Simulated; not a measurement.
input.yaml:

```yaml
crystal:
  lattice:
    - [4.654378585, 0.0, 0.0]
    - [-2.3271892925, 4.0308100935, 0.0]
    - [0.0, 0.0, 8.1576423884]
  atoms:
    - { symbol: La, position: [0.0107425726, 0.0, 0.0] }
    - { symbol: La, position: [0.0, 0.0, 0.5] }
    - { symbol: Bi, position: [0.3333333333, 0.6666666667, 0.25] }
    - { symbol: Bi, position: [0.6666666667, 0.3333333333, 0.75] }
basis:
  ecutwfc: 420
  ecutrho_ratio: 4
kpoints:
  mp_grid: { grid: [8, 8, 4] }
hamiltonian:
  xc: pbe
scf:
  occupations: { method: gaussian, width: 0.05 }
output:
  forces: true
  stress: true
  eigenvalues: true
```

Launched as:
```sh
dft run input.yaml --threads 2 --pin off --max-ram 2662MiB --backend cpu --events-out ev --progress --plain --runs-dir out
```

This is a trial structure: such lanthanide and actinide compounds mostly take the rock-salt structure.

About how long does the run take on 2 threads of Arm Neoverse V1, with other jobs on the host, and how much memory does it need?

About 24 s, with a peak of 0.57 GiB.

What the program printed, in part:

```
Pseudopotentials: kind: paw
Pseudopotential: La, paw, valence charge 11, recommended cutoff 420 eV (normal), La.paw
Pseudopotential: Bi, paw, valence charge 15, recommended cutoff 420 eV (normal), Bi.paw
Crystal: 4 atoms, lattice volume = 153.045 Å³
Basis set: ecut = 420 eV, 3009 PW (Γ), exchange–correlation on 64×64×120 points (8 copies of the dense FFT grid, shifted against one another)
Bands: 32, of which v1, the nominal top of the filled ones, is band 26 counted from 1 (25 counted from 0)
Symmetry: 2 space group operations
Space group: C2 (ITA 5), of the structure as read, at distance tolerance 5.3e-5 Å
k-points: 78 of 256 (time reversal used)
Initial density: superposition of atomic densities (neutral atoms: chi_scale 0, normalization atom), corrected by the library's trained network
Initial wavefunctions: pseudopotential atomic-orbital guess
Functional: x = pbe(κ = 0.804, μ = 0.21951), c = pbe(β = 0.06672)
```

```
SCF iter   1: F=—  HF=-37297.016383 eV  |F-HF|=—  |Δ(HF+E_count)|=         —  Δρ=1.55e-3  dr2=6.60e-3  ethr=1.77e-3  ⟨swp⟩=7.1  Hψ=11495  notcnv=0
SCF iter   2: F=—  HF=-37297.016031 eV  |F-HF|=—  |Δ(HF+E_count)|=   3.51e-4  Δρ=8.29e-4  dr2=1.31e-3  ethr=1.27e-5  ⟨swp⟩=3.1  Hψ=5781  notcnv=0  defer=119
SCF iter   3: F=—  HF=-37297.016480 eV  |F-HF|=—  |Δ(HF+E_count)|=   4.48e-4  Δρ=2.66e-4  dr2=1.16e-4  ethr=2.52e-6  ⟨swp⟩=2.3  Hψ=3405  notcnv=0  defer=119
SCF iter   4: F=—  HF=-37297.016546 eV  |F-HF|=—  |Δ(HF+E_count)|=   6.65e-5  Δρ=5.99e-5  dr2=9.20e-6  ethr=2.23e-7  ⟨swp⟩=2.5  Hψ=4447  notcnv=0  defer=119
SCF iter   5: F=—  HF=-37297.016530 eV  |F-HF|=—  |Δ(HF+E_count)|=   1.59e-5  Δρ=2.48e-5  dr2=1.99e-6  ethr=1.77e-8  ⟨swp⟩=2.3  Hψ=3648  notcnv=0  defer=119
SCF iter   6: F=—  HF=-37297.016531 eV  |F-HF|=—  |Δ(HF+E_count)|=   7.80e-7  Δρ=6.27e-6  dr2=1.10e-7  ethr=3.83e-9  ⟨swp⟩=2.0  Hψ=3570  notcnv=0  defer=119
SCF iter   7: F=-37297.016531 eV  HF=-37297.016531 eV  |F-HF|=1.60e-10  |Δ(HF+E_count)|=   5.48e-8  Δρ=2.07e-6  dr2=1.24e-8  ethr=1.92e-10  ⟨swp⟩=15.0  Hψ=13066  notcnv=0
```

```
SCF 1 converged in 7 iterations: F = -37297.016531 eV  dr2 = 1.24e-8
SCF converged after 7 iterations
Free energy (F): -37297.016531 eV
E sigma→0 (E₀):  -37297.015853 eV
Entropy (-TS):   -0.001356 eV (-0.339 meV/atom)
Fermi energy:    9.365045 eV
--- Forces (eV/Å), atoms counted from 1 ---
  atom   1  La    -0.07979580     0.00000000     0.00000000
  atom   2  La     0.01402534     0.00000000     0.00000000
  atom   3  Bi     0.03287965    -0.00311894     0.00430215
  atom   4  Bi     0.03287965     0.00311894    -0.00430215
--- Stress (GPa, compression-positive) ---
       -0.006392       0.000000       0.000000
        0.000000      -0.011509      -0.016355
        0.000000      -0.016355       0.032477
  P = ⅓ Tr σ = 0.0049 GPa (0.049 kbar)
```

In short (PBE): pressure 0.0 GPa, gap on the mesh zero (metallic), largest force component 0.080 eV/Å.

Total energies depend on the potentials used, so only differences within one code and one set of settings carry meaning.

No spin–orbit coupling, a notable omission for heavy elements.
